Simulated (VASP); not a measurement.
# Zn2SnN2 (P1) in VASP: relaxation of cell and atoms with PBE

Aim: the relaxation of cell and atoms of Zn2SnN2 with PBE.

Everything below comes from runs of VASP 6.6.1. Logs are shortened: lines on timing, memory, paths and dates and some standing lists are left out, and cuts for length are marked.

## (1) Starting point

The typed cell holds 10 atoms: a = 3.552 Å, b = 6.963 Å, c = 6.521 Å, α = 90.24°, β = 89.83°, γ = 120.20°.

The cell was built by a generator and needn't be a form met in nature.

## (2) Relaxation of cell and atoms, PBE

Input file INCAR:

```
SYSTEM = Zn2SnN2
  PREC = Normal
  ENCUT = 520
  EDIFF = 1E-5
  ISMEAR = 0
  SIGMA = 0.15
  LREAL = Auto
  LASPH = .TRUE.
  NELM = 80
  ALGO = Fast
  ISIF = 3
  LWAVE = .FALSE.
  LCHARG = .FALSE.
  GGA = PE
  IBRION = 2
  NSW = 110
  EDIFFG = -0.03
  ISYM = 0
  KPAR = 8
```

Input file KPOINTS:

```
Automatic mesh
0
G
  7 7 4
  0 0 0
```

Input file POSCAR:

```
Zn2SnN2
1.0
    3.5520373100      0.0143499000      0.0052677500
   -3.5271815400      6.0038186400     -0.0148150700
    0.0097377700     -0.0101895600      6.5214706800
Zn Sn N
4 2 4
Direct
    0.3155710900      0.3304615300      0.6414292400
    0.3212499600      0.8451158200      0.6334165800
    0.6597171100      0.1716836600      0.3649653400
    0.6593630400      0.6616278600      0.3570961800
    0.9771070700      0.9951904200      0.9932895000
    0.0131220400      0.4922307400      0.0125936100
    0.6637460200      0.1692165100      0.7047758900
    0.6833865200      0.6754404800      0.7085045300
    0.3293353200      0.3223553800      0.2930638600
    0.3805861800      0.8366352500      0.2851331100
```

Potentials or basis: VASP PAW PBE potentials, release 64 (Zn, Sn_d, N).

Launch:

```
cat potpaw_PBE.64/Zn/POTCAR potpaw_PBE.64/Sn_d/POTCAR potpaw_PBE.64/N/POTCAR > POTCAR
mpirun -np 8 vasp_std > vasp.out
```

OUTCAR:

```text
SYSTEM = Zn2SnN2
   PREC = Normal
   ENCUT = 520
   EDIFF = 1E-5
   ISMEAR = 0
   LREAL = Auto
   LASPH = .TRUE.
   NELM = 80
   ISIF = 3
   GGA = PE
   IBRION = 2
   NSW = 110
   EDIFFG = -0.03
   ISYM = 0

 ion  position               nearest neighbor table
   1  0.316  0.330  0.641-   7 2.04   7 2.09   8 2.12   9 2.27   3 2.70   3 2.70   4 2.73   5 3.06
                             6 3.08   6 3.24
   2  0.321  0.845  0.633-   7 2.01   8 2.02   8 2.20  10 2.28   3 2.64   4 2.72   4 2.80   5 3.06
                             5 3.10   6 3.27
   3  0.660  0.172  0.365-   9 1.99  10 2.09   9 2.11   7 2.22   2 2.64   1 2.70   1 2.70   6 3.01
                             5 3.16   5 3.21
   4  0.659  0.662  0.357-  10 1.98   9 2.08  10 2.26   8 2.29   2 2.72   1 2.73   2 2.80   6 3.00
                             6 3.08   5 3.11
   5  0.977  0.995  0.993-  10 2.64   8 2.67   7 2.76   2 3.06   1 3.06   2 3.10   4 3.11   3 3.16
                             3 3.21   6 3.40   6 3.46   6 3.57   6 3.57
   6  0.013  0.492  0.013-   9 2.72  10 2.73   4 3.00   3 3.01   1 3.08   4 3.08   1 3.24   2 3.27
                             5 3.40   5 3.46   5 3.57   5 3.57
   7  0.664  0.169  0.705-   2 2.01   1 2.04   1 2.09   3 2.22   5 2.76
   8  0.683  0.675  0.709-   2 2.02   1 2.12   2 2.20   4 2.29   5 2.67
   9  0.329  0.322  0.293-   3 1.99   4 2.08   3 2.11   1 2.27   6 2.72
  10  0.381  0.837  0.285-   4 1.98   3 2.09   4 2.26   2 2.28   5 2.64   6 2.73

IMPORTANT INFORMATION: All symmetrisations will be switched off!
NOSYMM: (Re-)initialisation of all symmetry stuff for point group C_1.

----------------------------------------------------------------------------------------

                                     Primitive cell

  volume of cell :     139.4049

  direct lattice vectors                    reciprocal lattice vectors
     3.552037310  0.014349900  0.005267750     0.280862216  0.165003257 -0.000161568
    -3.527181540  6.003818640 -0.014815070    -0.000671685  0.166166696  0.000260632
     0.009737770 -0.010189560  6.521470680    -0.000228394  0.000244205  0.153340368

  length of vectors
     3.552070202  6.963265568  6.521485911     0.325744816  0.166168258  0.153340732

  position of ions in fractional coordinates (direct lattice)
     0.315571090  0.330461530  0.641429240
     0.321249960  0.845115820  0.633416580
     0.659717110  0.171683660  0.364965340
     0.659363040  0.661627860  0.357096180
     0.977107070  0.995190420  0.993289500
     0.013122040  0.492230740  0.012593610
     0.663746020  0.169216510  0.704775890
     0.683386520  0.675440480  0.708504530
     0.329335320  0.322355380  0.293063860
     0.380586180  0.836635250  0.285133110

  ion indices of the primitive-cell ions
   primitive index   ion index
                 1           1
                 2           2
                 3           3
                 4           4
                 5           5
                 6           6
                 7           7
                 8           8
                 9           9
                10          10

----------------------------------------------------------------------------------------

 KPOINTS: Automatic mesh

Automatic generation of k-mesh.
 Grid dimensions read from file:
 generate k-points for:    7    7    4

 Generating k-lattice:

  Cartesian coordinates                     Fractional coordinates (reciprocal lattice)
     0.040123174  0.023571894 -0.000023081     0.142857143 -0.000000000  0.000000000
    -0.000095955  0.023738099  0.000037233    -0.000000000  0.142857143  0.000000000
    -0.000057098  0.000061051  0.038335092    -0.000000000  0.000000000  0.250000000

  Length of vectors
     0.046534974  0.023738323  0.038335183

  Shift w.r.t. Gamma in fractional coordinates (k-lattice)
     0.000000000  0.000000000  0.000000000

 Subroutine IBZKPT returns following result:
 ===========================================

 Found     99 irreducible k-points:

 Following reciprocal coordinates:
            Coordinates               Weight
  0.000000  0.000000  0.000000      1.000000
  0.142857 -0.000000 -0.000000      2.000000
  0.285714  0.000000 -0.000000      2.000000
  0.428571  0.000000 -0.000000      2.000000
  0.000000  0.142857  0.000000      2.000000
  0.142857  0.142857  0.000000      2.000000
[... 16 lines left out ...]
 -0.428571  0.428571 -0.000000      2.000000
 -0.285714  0.428571  0.000000      2.000000
 [... further k-points ...]
   k-points           NKPTS =     99   k-points in BZ     NKDIM =     99   number of bands    NBANDS=     57
   number of dos      NEDOS =    301   number of ions     NIONS =     10
   total plane-waves  NPLWV =  28800
   dimension x,y,z NGX =    20 NGY =   40 NGZ =   36
   dimension x,y,z NGXF=    40 NGYF=   80 NGZF=   72
   ions per type =               4   2   4
   NGX,Y,Z   is equivalent  to a cutoff of   9.36,  9.55,  9.18 a.u.
   NGXF,Y,Z  is equivalent  to a cutoff of  18.72, 19.10, 18.35 a.u.
 SYSTEM =  Zn2SnN2
   PREC   = normal    normal or accurate (medium, high low for compatibility)
   ISTART =      0    job   : 0-new  1-cont  2-samecut
   ICHARG =      2    charge: 1-file 2-atom 10-const
   ISPIN  =      1    spin polarized calculation?
   LNONCOLLINEAR =      F non collinear calculations
   LSORBIT =      F    spin-orbit coupling
   LASPH  =      T    aspherical Exc in radial PAW
   ENCUT  =  520.0 eV  38.22 Ry    6.18 a.u.   6.60 12.95 12.13*2*pi/ulx,y,z
   NELM   =     80;   NELMIN=  2; NELMDL= -5     # of ELM steps
   EDIFF  = 0.1E-04   stopping-criterion for ELM
   LREAL  =      T    real-space projection
   EDIFFG = -.3E-01   stopping-criterion for IOM
   NSW    =    110    number of steps for IOM
   IBRION =      2    ionic relax: 0-MD 1-quasi-New 2-CG
   NFREE  =      1    steps in history (QN), initial steepest desc. (CG)
   ISIF   =      3    stress and relaxation
   ISYM   =      0    0-nonsym 1-usesym 2-fastsym
   POTIM  = 0.5000    time-step for ionic-motion
   TEBEG  =    0.0;   TEEND  =   0.0 temperature during run
   PSTRESS=    0.0 pullay stress
   NELECT =      96.0000    total number of electrons
   NUPDOWN=      -1.0000    fix difference up-down
   EMIN   =  10.00;   EMAX   =-10.00  energy-range for DOS
   EFERMI =   0.00;   METHOD = LEGACY
   ISMEAR =     0;   SIGMA  =   0.15  broadening in eV -4-tet -1-fermi 0-gaus
   EFERMI_NEDOS =   21; number of points for ismear=-14 and -15
   IALGO  =     68    algorithm
   IMIX   =      4    mixing-type and parameters
     AMIX     =   0.40;   BMIX     =  1.00
     AMIX_MAG =   1.60;   BMIX_MAG =  1.00
  volume/ion in A,a.u.               =      13.94        94.08
  Fermi-wavevector in a.u.,A,eV,Ry     =   1.445681  2.731941 28.436097  2.089994
  Thomas-Fermi vector in A             =   2.563836
   LORBIT       =      0    0 simple, 1 ext, 2 COOP (PROOUT), +10 PAW based schemes
   GGA     = PE    functional components
   LHFCALC =     F    Hartree Fock is set to
   AEXX    =    0.0000 exact exchange contribution
   IVDW    =     0    specifies the selected vdW correction
   LEPSILON=     F    determine dielectric tensor
   LRPA    =     F    only Hartree local field effects (RPA)
 conjugate gradient relaxation of ions
 non-spin polarized calculation
 RMM-DIIS sequential band-by-band and
 Gauss-broadening in eV      SIGMA  =   0.15
  energy-cutoff  :      520.00
  volume of cell :      139.40
 maximum number of plane-waves:      3781
   NGX = 13   NGY = 25   NGZ = 25

--------------------------------------- Ionic step        1  -------------------------------------------

 number of electron      95.9999994 magnetization

 Free energy of the ion-electron system (eV)
  ---------------------------------------------------
  ext. energy  EPLUGINS =         0.00000000
  ---------------------------------------------------
  free energy    TOTEN  =       -41.26536009 eV

  energy without entropy =      -41.25043651  energy(sigma->0) =      -41.25789830

------------------------ aborting loop because EDIFF is reached ----------------------------------------

  FORCE on cell =-STRESS in cart. coord.  units (eV):
  Direction    XX          YY          ZZ          XY          YZ          ZX
  --------------------------------------------------------------------------------------
  -------------------------------------------------------------------------------------
  Total       -0.1989066      1.2126935     -0.0073537     -0.6890725     -0.4927790      0.4650040
  in kB       -2.2860288     13.9374566     -0.0845163     -7.9194930     -5.6634969      5.3442796
  external PRESSURE =       3.8556372 kB  Pullay stress =       0.0000000 kB
[... 113 lines left out ...]
  FREE ENERGIE OF THE ION-ELECTRON SYSTEM (eV)
  ---------------------------------------------------
  free  energy   TOTEN  =       -41.4426993372 eV

  energy  without entropy=      -41.4285451561  energy(sigma->0) =      -41.43562225

 E-fermi :   4.6262     XC(G=0): -10.6932

 val. band max:        4.6253868427   @ k =   0.1429   0.0000   0.2500
 cond. band min:       4.6284682967   @ k =  -0.2857   0.2857   0.5000
 fundamental gap:      0.0030814540
 Fermi energy:         4.6261577470

 k-point     1 :       0.0000    0.0000    0.0000
  band No.  band energies     occupation
      1     -17.3849      2.00000
      2     -17.2933      2.00000
      3     -17.2583      2.00000
      4     -17.2233      2.00000
      5     -17.2098      2.00000
      6     -17.1657      2.00000
[... 1429 lines left out ...]
     56       9.3208      0.00000
     57      10.1243      0.00000

 [... further k-points ...]

[... ionic steps 4 to 98 ...]

--------------------------------------- Ionic step       99  -------------------------------------------

 number of electron      96.0000248 magnetization

------------------------ aborting loop because EDIFF is reached ----------------------------------------
[... 83 lines left out ...]
--------------------------------------- Ionic step      101  -------------------------------------------

 number of electron      96.0000254 magnetization

 Free energy of the ion-electron system (eV)
  ---------------------------------------------------
  ext. energy  EPLUGINS =         0.00000000
  ---------------------------------------------------
  free energy    TOTEN  =       -42.79216586 eV

  energy without entropy =      -42.77685037  energy(sigma->0) =      -42.78450812

 E-fermi :   4.5620     XC(G=0): -10.6075

 val. band max:        4.5333969125   @ k =  -0.4286  -0.1429   0.2500
 cond. band min:       4.5742291068   @ k =  -0.1429   0.1429   0.5000
 fundamental gap:      0.0408321942
 Fermi energy:         4.5620017286

 k-point     1 :       0.0000    0.0000    0.0000
  band No.  band energies     occupation
      1     -17.3896      2.00000
      2     -17.3619      2.00000
      3     -17.2778      2.00000
      4     -17.2635      2.00000
      5     -17.2466      2.00000
      6     -17.2011      2.00000
[... 1429 lines left out ...]
     56       9.2348      0.00000
     57       9.9359      0.00000

 [... further k-points ...]
[... 5 lines left out ...]
  --------------------------------------------------------------------------------------
  -------------------------------------------------------------------------------------
  Total       -0.0952734     -0.0598632     -0.1092846     -0.0203589     -0.0034812      0.0122008
  in kB       -0.9888248     -0.6213094     -1.1342453     -0.2113017     -0.0361307      0.1266303
  external PRESSURE =      -0.9147932 kB  Pullay stress =       0.0000000 kB
[... 25 lines left out ...]
  FREE ENERGIE OF THE ION-ELECTRON SYSTEM (eV)
  ---------------------------------------------------
  free  energy   TOTEN  =       -42.7921658650 eV

  energy  without entropy=      -42.7768503740  energy(sigma->0) =      -42.78450812

 reached required accuracy - stopping structural energy minimisation
```

Run time: 27 min. Hardware: 8 MPI ranks of Intel Xeon Platinum 8559C (Emerald Rapids), shared host; peak memory 0.54 GiB.

Results:

* Free energy: -42.7922 eV
* Relaxed volume: 15.44 Å³/atom
* Relaxed cell: a = 3.437 Å, b = 6.881 Å, c = 7.853 Å, α = 91.66°, β = 90.39°, γ = 123.72°
* Space group after relaxing (to 0.05 Å): P1 (No. 1)
* Energy gained by relaxing: 152.7 meV/atom
* Ionic steps: 101
* Pressure after relaxing: -0.1 GPa
* Largest force after relaxing: 0.023 eV/Å
* Band gap on the k mesh: none (metal or under the smearing width)

Forces on the atoms (eV/Å):
```
Zn   0.005  0.004  0.003
Zn   0.006  0.016 -0.016
Zn   0.007  0.007  0.020
Zn  -0.002 -0.001  0.001
Sn  -0.007 -0.010  0.012
Sn  -0.003 -0.004 -0.001
N    0.000  0.000  0.001
N   -0.002  0.006 -0.010
N   -0.008 -0.016  0.004
N    0.003 -0.003 -0.013
```

Step by step:
| step | energy change (eV) | largest force (eV/Å) | pressure (GPa) | volume (Å³) |
| --- | --- | --- | --- | --- |
| 1 | 0.0000 | 0.8880 | 0.39 | 139.40 |
| 4 | -0.2043 | 0.1734 | 0.84 | 137.92 |
| 7 | -0.2168 | 0.1596 | -0.19 | 139.24 |
| 10 | -0.2321 | 0.4490 | 0.13 | 139.08 |
| 13 | -0.2474 | 0.3567 | 0.10 | 139.13 |
| 16 | -0.2952 | 0.9198 | 2.38 | 139.16 |
| 19 | -0.3394 | 0.6882 | 1.57 | 139.25 |
| 22 | -0.3517 | 0.7322 | 1.67 | 139.73 |
| 25 | -0.4719 | 0.5085 | -0.10 | 142.11 |
| 28 | -0.7025 | 0.6888 | -0.14 | 143.79 |
| 31 | -0.8409 | 0.6441 | 0.90 | 144.07 |
| 34 | -0.9709 | 0.5170 | -1.09 | 149.60 |
| 37 | -1.1418 | 0.4206 | -0.09 | 150.17 |
| 40 | -1.2364 | 0.4231 | 0.17 | 150.81 |
| 43 | -1.3525 | 0.3960 | -0.33 | 154.12 |
| 46 | -1.3885 | 0.2763 | -0.19 | 154.96 |
| 49 | -1.4366 | 0.1979 | 0.17 | 154.59 |
| 52 | -1.4598 | 0.1619 | 0.02 | 155.40 |
| 55 | -1.4703 | 0.0964 | -0.02 | 155.65 |
| 58 | -1.4717 | 0.1046 | -0.07 | 155.72 |
| 61 | -1.4807 | 0.0834 | -0.02 | 155.80 |
| 64 | -1.4818 | 0.1165 | -0.36 | 156.09 |
| 67 | -1.4827 | 0.2779 | 0.66 | 154.50 |
| 70 | -1.4956 | 0.1614 | -0.02 | 155.56 |
| 73 | -1.4998 | 0.1995 | -0.20 | 155.63 |
| 76 | -1.5128 | 0.1588 | -0.18 | 155.32 |
| 79 | -1.5203 | 0.1059 | 0.03 | 154.76 |
| 82 | -1.5207 | 0.1094 | 0.07 | 154.62 |
| 85 | -1.5237 | 0.0837 | -0.38 | 154.83 |
| 88 | -1.5252 | 0.0552 | 0.15 | 154.26 |
| 91 | -1.5252 | 0.0515 | 0.14 | 154.27 |
| 94 | -1.5258 | 0.0567 | -0.15 | 154.44 |
| 97 | -1.5261 | 0.0642 | 0.22 | 154.10 |
| 100 | -1.5267 | 0.0382 | 0.05 | 154.29 |
| 101 | -1.5268 | 0.0234 | -0.09 | 154.37 |

Final structure:
```cif
data_structure
_symmetry_space_group_name_H-M 'P 1'
_symmetry_Int_Tables_number 1
_cell_length_a 3.4375
_cell_length_b 6.8810
_cell_length_c 7.8528
_cell_angle_alpha 91.657
_cell_angle_beta 90.393
_cell_angle_gamma 123.720
_cell_volume 154.37
loop_
_atom_site_label
_atom_site_type_symbol
_atom_site_fract_x
_atom_site_fract_y
_atom_site_fract_z
_atom_site_occupancy
Zn1 Zn 0.40914 0.31848 0.67347 1
Zn2 Zn 0.40980 0.81893 0.67499 1
Zn3 Zn 0.71241 0.14169 0.39302 1
Zn4 Zn 0.71494 0.64345 0.39504 1
Sn1 Sn 0.92113 0.01295 0.06225 1
Sn2 Sn 0.92112 0.51241 0.06420 1
N1 N 0.72610 0.15709 0.63760 1
N2 N 0.72658 0.65729 0.63987 1
N3 N 0.23336 0.36933 0.22734 1
N4 N 0.22861 0.86834 0.22649 1
```

Levels at points of the mesh, in eV from the Fermi level:
| k point | band 46 | band 47 | band 48 | band 49 | band 50 | band 51 |
| --- | --- | --- | --- | --- | --- | --- |
| (0.00, 0.00, 0.00) | -1.44 | -0.22 | 0.09 | 0.42 | 0.93 | 2.07 |
| (0.00, 0.00, 0.50) | -1.30 | -0.49 | -0.28 | -0.14 | 0.41 | 2.67 |
